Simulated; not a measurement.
**ThSb (WC type): response to moved atoms and strain**

How does ThSb (WC type) push back when it is distorted? Each run changes the relaxed cell in one way. The cell was built by placing the elements on the sites of a structure type; the runs don't test whether it is the stable form.

Computed with an electronic-structure code (DFT r²SCAN, scalar-relativistic, plane waves, PAW, unless a step's input says otherwise).

1 further run of the same task is left out (it didn't finish).

## 1. Starting point

The structure is hexagonal, space group P-6m2 (No. 187). The conventional cell has a = 4.269 Å, b = 4.269 Å, c = 4.142 Å, α = 90.00°, β = 90.00°, γ = 120.00°. Th (site symmetry -6m2) has 6 Sb at 3.22 Å as nearest neighbours. Sb (site symmetry -6m2) has 6 Th at 3.22 Å as nearest neighbours.

As a file:

```cif
data_structure
_symmetry_space_group_name_H-M 'P 1'
_symmetry_Int_Tables_number 1
_cell_length_a 4.2690
_cell_length_b 4.2690
_cell_length_c 4.1425
_cell_angle_alpha 90.000
_cell_angle_beta 90.000
_cell_angle_gamma 120.000
_cell_volume 65.38
loop_
_atom_site_label
_atom_site_type_symbol
_atom_site_fract_x
_atom_site_fract_y
_atom_site_fract_z
_atom_site_occupancy
Th1 Th 0.00000 0.00000 0.00000 1
Sb1 Sb 0.66667 0.33333 0.50000 1
```

This cell comes from an earlier session at r²SCAN: 32.689 Å³/atom at 0.04 GPa, on a 10×10×8 mesh.

The changes: atom 1 (Th) moved 0.12 Å along x; strain e2 = +0.02, atoms carried along; all atoms moved at random (σ = 0.1 Å), cell strained at random (1 %).

## 2. Atom 1 (Th) moved 0.12 Å along x

input.yaml reads:

```yaml
crystal:
  lattice:
    - [4.2689621139, 0.0, 0.0]
    - [-2.1344810569, 3.6970296384, 0.0]
    - [0.0, 0.0, 4.1424644369]
  atoms:
    - { symbol: Th, position: [0.028109877, 0.0, 0.0] }
    - { symbol: Sb, position: [0.6666666667, 0.3333333333, 0.5] }
basis:
  ecutwfc: 500
  ecutrho_ratio: 4
kpoints:
  mp_grid: { grid: [10, 10, 8] }
hamiltonian:
  xc: r2scan
scf:
  occupations: { method: gaussian, width: 0.05 }
output:
  forces: true
  stress: true
  eigenvalues: true
  write_density: true
  write_potential: true
  elf: true
  volumetric_format: npy
```

Command:

```console
dft run input.yaml --threads 2 --pin off --max-ram 3072MiB --backend cpu --events-out ev --progress --plain --runs-dir out
```

The program printed, cut to the lines that bear on the results:

```text
Warning: RAYON_NUM_THREADS=2 ignored (pool sized by the plan → 2); use --threads N
[...]
Pseudopotentials: kind: paw
Pseudopotential: Th, paw, valence charge 12, recommended cutoff 500 eV (meta_gga), Th.paw
Pseudopotential: Sb, paw, valence charge 15, recommended cutoff 500 eV (meta_gga), Sb.paw
Functional definition: r2SCAN
[...]
Crystal: 2 atoms, lattice volume = 65.378 Å³
Basis set: ecut = 500 eV, 1653 PW (Γ), exchange–correlation on 128×128×128 points (64 copies of the dense FFT grid, shifted against one another)
Bands: 18, of which v1, the nominal top of the filled ones, is band 14 counted from 1 (13 counted from 0)
Symmetry: 2 space group operations
Space group: Pm (ITA 6), of the structure as read, at distance tolerance 4.0e-5 Å
k-points: 260 of 800 (time reversal used)
[...]
SCF iter   1: F=—  HF=-19745.423504 eV  |F-HF|=—  |Δ(HF+E_count)|=         —  Δρ=8.72e-3  dr2=6.06e-2  dr2_τ=8.42e-3  ethr=1.77e-3  ⟨swp⟩=5.8  Hψ=21941  notcnv=0
[...]
SCF iter   8: F=-19745.479933 eV  HF=-19745.479933 eV  |F-HF|=2.26e-8  |Δ(HF+E_count)|=   3.37e-7  Δρ=4.85e-6  dr2=1.91e-8  dr2_τ=3.31e-10  ethr=3.70e-10  ⟨swp⟩=12.9  Hψ=37363  notcnv=0
[...]
SCF converged after 8 iterations
Free energy (F): -19745.479933 eV
[...]
E sigma→0 (E₀):  -19745.477893 eV
Entropy (-TS):   -0.004080 eV (-2.040 meV/atom)
Fermi energy:    12.250825 eV
[...]
--- Forces (eV/Å), atoms counted from 1 ---
  atom   1  Th    -0.63414880    -0.06903926     0.00000000
  atom   2  Sb     0.63415458     0.06904119     0.00000000
[...]
--- Stress (GPa, compression-positive) ---
        0.256863       1.622910       0.000000
        1.622910       0.131998       0.000000
        0.000000       0.000000       0.587728
  P = ⅓ Tr σ = 0.3255 GPa (3.255 kbar)
--- Band table (eV; the first three rows and the last of 260) ---
  k-point 0: bands = ["-28.9810", "-16.7829", "-16.7747", "-16.7626", "-16.7477", "-16.7470", "-6.3471", "-6.3270", "-6.3031", "1.6906", "10.5139", "10.6272", "10.9469", "11.6470", "13.0314", "13.8461", "13.9754", "14.0429"]
[...]
```

Wall time 41 s (2 threads of Arm Neoverse V2, shared host); peak memory 0.76 GiB.

This gives: volume 32.689 Å³/atom, pressure 0.33 GPa, metallic.

Forces on the atoms, as numbers:

| atom | x (eV/Å) | y (eV/Å) | z (eV/Å) |
| --- | --- | --- | --- |
| Th1 | -0.634 | -0.069 | 0.000 |
| Sb2 | 0.634 | 0.069 | 0.000 |

Density in a lattice plane of the grid's cell (edges 4.27 and 4.14 Å, at 0.000 of the third edge), which holds Th.

Ten even steps from '0' (0.08 e/Å³) to '9' (1.54 e/Å³):
```
335798631000000001258985
767997421000000000136998
999985310000000000124799
888653210000000000012467
454321100000000000001234
221110000000000000000011
000000000000000000000000
000000000011110000000000
000000000111111000000000
000000000111111000000000
000000000111111000000000
000000000011110000000000
000000000000000000000000
221110000000000000000011
454321100000000000001234
888653210000000000012467
999985310000000000124799
767997421000000000136998
335798631000000001258985
334699631000000001258974
```
Columns run along the first of these edges and rows up along the second, over one cell in 24 and 20 even steps from the bottom left corner. Atoms in the plane (fractional): Th at (0.03, 0.00).

ELF in the same plane.

Ten even steps from ' ' (0.01) to '@' (0.83):
```
      ==%%@@@@**--......::::......--**%%@@@@++..
--::==##@@@@%%++--....::----::....::==##@@@@%%++
%%%%@@@@@@%%**==::..::--====--::..::--++%%@@@@@@
@@@@@@@@%%**==::::::--++++++++--::..::--**%%@@@@
%%%%%%##++--::::::==++********++--::::::--++**%%
++++==--::::::--==++**########**++==::::::::--==
::::::::::::--==****############**++==::::....::
......::::--++**########****######**++==::::....
::::::--==++**######**********####****++----::::
::::----==++**######**********######**++==--::::
::::::--==++**######**********####****++----::::
......::::--++**########****######**++==::::....
::::::::::::--==****############**++==::::....::
++++==--::::::--==++**########**++==::::::::--==
%%%%%%##++--::::::==++********++--::::::--++**%%
@@@@@@@@%%**==::::::--++++++++--::..::--**%%@@@@
%%%%@@@@@@%%**==::..::--====--::..::--++%%@@@@@@
--::==##@@@@%%++--....::----::....::==##@@@@%%++
      ==%%@@@@**--......::::......--**%%@@@@++..
      ::##@@@@##==::....::::......--**@@@@%%==  
```
Columns run along the first of these edges and rows up along the second, over one cell in 24 and 20 even steps from the bottom left corner. Atoms in the plane (fractional): Th at (0.03, 0.00).

Both are smooth fields of the valence electrons: close to the nuclei they are not physical.

Outside the cores ELF peaks at 0.67 beside Sb, off the lines to its neighbours, 1.5 Å from Sb.

ELF in the plane through atom 1 (Th) and two of its nearest Sb neighbours, 7.2 Å on a side, that atom in the middle and its first bond to the right.

Values, 10 rows by 13 columns:
```
0.74 0.61 0.67 0.63 0.30 0.49 0.17 0.08 0.36 0.59 0.23 0.17 0.31
0.81 0.29 0.36 0.74 0.36 0.47 0.08 0.02 0.32 0.62 0.29 0.22 0.30
0.29 0.52 0.52 0.21 0.30 0.63 0.55 0.50 0.57 0.36 0.21 0.30 0.26
0.10 0.08 0.14 0.23 0.16 0.31 0.49 0.27 0.13 0.33 0.57 0.55 0.58
0.07 0.09 0.15 0.11 0.34 0.80 0.24 0.78 0.36 0.55 0.32 0.04 0.15
0.11 0.06 0.09 0.07 0.41 0.83 0.23 0.79 0.41 0.59 0.33 0.03 0.15
0.50 0.15 0.20 0.27 0.15 0.30 0.41 0.30 0.17 0.45 0.62 0.56 0.57
0.57 0.24 0.26 0.31 0.17 0.09 0.11 0.21 0.19 0.21 0.53 0.57 0.17
0.30 0.20 0.27 0.20 0.08 0.06 0.11 0.14 0.09 0.72 0.37 0.24 0.77
0.38 0.58 0.59 0.60 0.35 0.07 0.07 0.09 0.10 0.75 0.69 0.61 0.75
```
Atoms in the plane (Å from the middle): Th (2.7, -3.1), Sb (3.1, 0.0), Th (0.0, 0.0), Sb (0.4, 3.1), Th (-2.7, 3.1).

## 3. Strain e2 = +0.02, atoms carried along

input.yaml reads:

```yaml
crystal:
  lattice:
    - [4.2689621139, 0.0, 0.0]
    - [-2.1344810569, 3.7709702312, 0.0]
    - [0.0, 0.0, 4.1424644369]
  atoms:
    - { symbol: Th, position: [0.0, 0.0, 0.0] }
    - { symbol: Sb, position: [0.6666666667, 0.3333333333, 0.5] }
basis:
  ecutwfc: 500
  ecutrho_ratio: 4
kpoints:
  mp_grid: { grid: [10, 10, 8] }
hamiltonian:
  xc: r2scan
scf:
  occupations: { method: gaussian, width: 0.05 }
output:
  forces: true
  stress: true
  eigenvalues: true
```

Command:

```console
dft run input.yaml --threads 2 --pin off --max-ram 3072MiB --backend cpu --events-out ev --progress --plain --runs-dir out
```

The program printed, cut to the lines that bear on the results:

```text
Warning: RAYON_NUM_THREADS=2 ignored (pool sized by the plan → 2); use --threads N
[...]
[... 4 set-up lines as earlier in the session ...]
[...]
Crystal: 2 atoms, lattice volume = 66.686 Å³
Basis set: ecut = 500 eV, 1677 PW (Γ), exchange–correlation on 128×128×128 points (64 copies of the dense FFT grid, shifted against one another)
Bands: 18, of which v1, the nominal top of the filled ones, is band 14 counted from 1 (13 counted from 0)
Symmetry: 4 space group operations
Space group: Amm2 (ITA 38), of the structure as read, at distance tolerance 4.1e-5 Å
k-points: 155 of 800 (time reversal used)
[...]
SCF iter   1: F=—  HF=-19745.458110 eV  |F-HF|=—  |Δ(HF+E_count)|=         —  Δρ=8.78e-3  dr2=6.42e-2  dr2_τ=8.22e-3  ethr=1.77e-3  ⟨swp⟩=5.7  Hψ=12979  notcnv=0
[...]
SCF iter   8: F=-19745.509788 eV  HF=-19745.509788 eV  |F-HF|=2.84e-8  |Δ(HF+E_count)|=   4.15e-7  Δρ=5.24e-6  dr2=2.37e-8  dr2_τ=4.12e-10  ethr=3.70e-10  ⟨swp⟩=8.5  Hψ=14314  notcnv=0
[...]
SCF converged after 8 iterations
Free energy (F): -19745.509788 eV
[...]
E sigma→0 (E₀):  -19745.507678 eV
Entropy (-TS):   -0.004220 eV (-2.110 meV/atom)
Fermi energy:    11.978358 eV
[...]
--- Forces (eV/Å), atoms counted from 1 ---
  atom   1  Th    -0.00000000    -0.09791906     0.00000000
  atom   2  Sb     0.00000000     0.09790955     0.00000000
[...]
--- Stress (GPa, compression-positive) ---
       -0.756094      -0.000000       0.000000
       -0.000000      -2.011138       0.000000
        0.000000       0.000000      -1.126230
  P = ⅓ Tr σ = -1.2978 GPa (-12.978 kbar)
--- Band table (eV; the first three rows and the last of 155) ---
  k-point 0: bands = ["-29.3370", "-17.0571", "-17.0570", "-17.0407", "-17.0284", "-17.0283", "-6.7027", "-6.6818", "-6.6247", "1.4747", "10.1910", "10.3555", "10.6774", "11.4024", "12.7288", "13.5532", "13.6023", "13.7065"]
[...]
```

It took 19 s on 2 threads of Arm Neoverse V2, shared host; peak memory 0.64 GiB.

This gives: volume 33.343 Å³/atom, pressure -1.30 GPa, a metal on this mesh.

Forces on the atoms, as numbers:

| atom | x (eV/Å) | y (eV/Å) | z (eV/Å) |
| --- | --- | --- | --- |
| Th1 | 0.000 | -0.098 | 0.000 |
| Sb2 | 0.000 | 0.098 | 0.000 |

## 4. All atoms moved at random (σ = 0.1 Å), cell strained at random (1 %)

input.yaml reads:

```yaml
crystal:
  lattice:
    - [4.2432595562, 0.0114464388, 0.0136959969]
    - [-2.1117168713, 3.7127001549, -0.0098562609]
    - [0.0132901578, -0.0033707114, 4.1064485132]
  atoms:
    - { symbol: Th, position: [0.0157563094, 0.0294891737, -0.012953085] }
    - { symbol: Sb, position: [0.6509103572, 0.3038441596, 0.512953085] }
basis:
  ecutwfc: 500
  ecutrho_ratio: 4
kpoints:
  mp_grid: { grid: [10, 10, 8] }
hamiltonian:
  xc: r2scan
scf:
  occupations: { method: gaussian, width: 0.05 }
output:
  forces: true
  stress: true
  eigenvalues: true
```

Command:

```console
dft run input.yaml --threads 2 --pin off --max-ram 3072MiB --backend cpu --events-out ev --progress --plain --runs-dir out
```

The program printed, cut to the lines that bear on the results:

```text
Warning: RAYON_NUM_THREADS=2 ignored (pool sized by the plan → 2); use --threads N
[...]
[... 4 set-up lines as earlier in the session ...]
[...]
Crystal: 2 atoms, lattice volume = 64.791 Å³
Basis set: ecut = 500 eV, 1647 PW (Γ), exchange–correlation on 128×128×120 points (64 copies of the dense FFT grid, shifted against one another)
Bands: 18, of which v1, the nominal top of the filled ones, is band 14 counted from 1 (13 counted from 0)
Symmetry: 1 space group operations
Space group: P1 (ITA 1), of the structure as read, at distance tolerance 4.0e-5 Å
k-points: 404 of 800 (time reversal used)
[...]
SCF iter   1: F=—  HF=-19745.281572 eV  |F-HF|=—  |Δ(HF+E_count)|=         —  Δρ=8.66e-3  dr2=6.03e-2  dr2_τ=8.90e-3  ethr=1.77e-3  ⟨swp⟩=5.9  Hψ=34394  notcnv=0
[...]
SCF iter   8: F=-19745.340221 eV  HF=-19745.340221 eV  |F-HF|=2.32e-8  |Δ(HF+E_count)|=   3.43e-7  Δρ=5.03e-6  dr2=2.08e-8  dr2_τ=3.91e-10  ethr=3.70e-10  ⟨swp⟩=8.3  Hψ=37130  notcnv=0
[...]
SCF converged after 8 iterations
Free energy (F): -19745.340221 eV
[...]
E sigma→0 (E₀):  -19745.338481 eV
Entropy (-TS):   -0.003480 eV (-1.740 meV/atom)
Fermi energy:    12.404830 eV
[...]
--- Forces (eV/Å), atoms counted from 1 ---
  atom   1  Th    -0.05310553    -1.06257020     0.83922136
  atom   2  Sb     0.05310826     1.06256638    -0.83921184
[...]
--- Stress (GPa, compression-positive) ---
        5.229233       0.029485      -0.504725
        0.029485      -1.795943      -1.000501
       -0.504725      -1.000501       3.469277
  P = ⅓ Tr σ = 2.3009 GPa (23.009 kbar)
--- Band table (eV; the first three rows and the last of 404) ---
  k-point 0: bands = ["-28.7896", "-16.6721", "-16.6582", "-16.6490", "-16.6314", "-16.6301", "-6.1837", "-6.1624", "-6.1270", "1.7825", "10.4436", "10.8327", "10.9493", "11.9359", "13.1675", "13.9401", "14.1781", "14.2319"]
[...]
```

Run time: 47 s. Hardware: 2 threads of Arm Neoverse V2, shared host; peak memory 0.94 GiB.

Read off: volume 32.396 Å³/atom, pressure 2.30 GPa, metallic.

Forces on the atoms, as numbers:

| atom | x (eV/Å) | y (eV/Å) | z (eV/Å) |
| --- | --- | --- | --- |
| Th1 | -0.053 | -1.063 | 0.839 |
| Sb2 | 0.053 | 1.063 | -0.839 |

## 5. The distortions side by side

| change | change of free energy (meV/atom) | largest force (eV/Å) | largest change of stress (GPa) |
| --- | --- | --- | --- |
| atom 1 (Th) moved 0.12 Å along x | 19.07 | 0.638 | 1.62 |
| strain e2 = +0.02, atoms carried along | 4.14 | 0.098 | 2.03 |
| all atoms moved at random (σ = 0.1 Å), cell strained at random (1 %) | 88.93 | 1.355 | 5.21 |

Moving atom 1 by 0.12 Å meets a restoring force of 0.634 eV/Å along the move, a force constant of about 5.3 eV/Å². The strain e2 = +0.02 changes that stress component by -2.03 GPa (compression positive), a ratio of 102 GPa; that is a secant over a finite strain with the atoms carried along, not the elastic constant. No change lowers the energy by more than 0.5 meV/atom; other distortions weren't tried. Spin–orbit coupling is left out, though the cell holds Th; in elements this heavy it can shift levels and gaps by tenths of an eV.
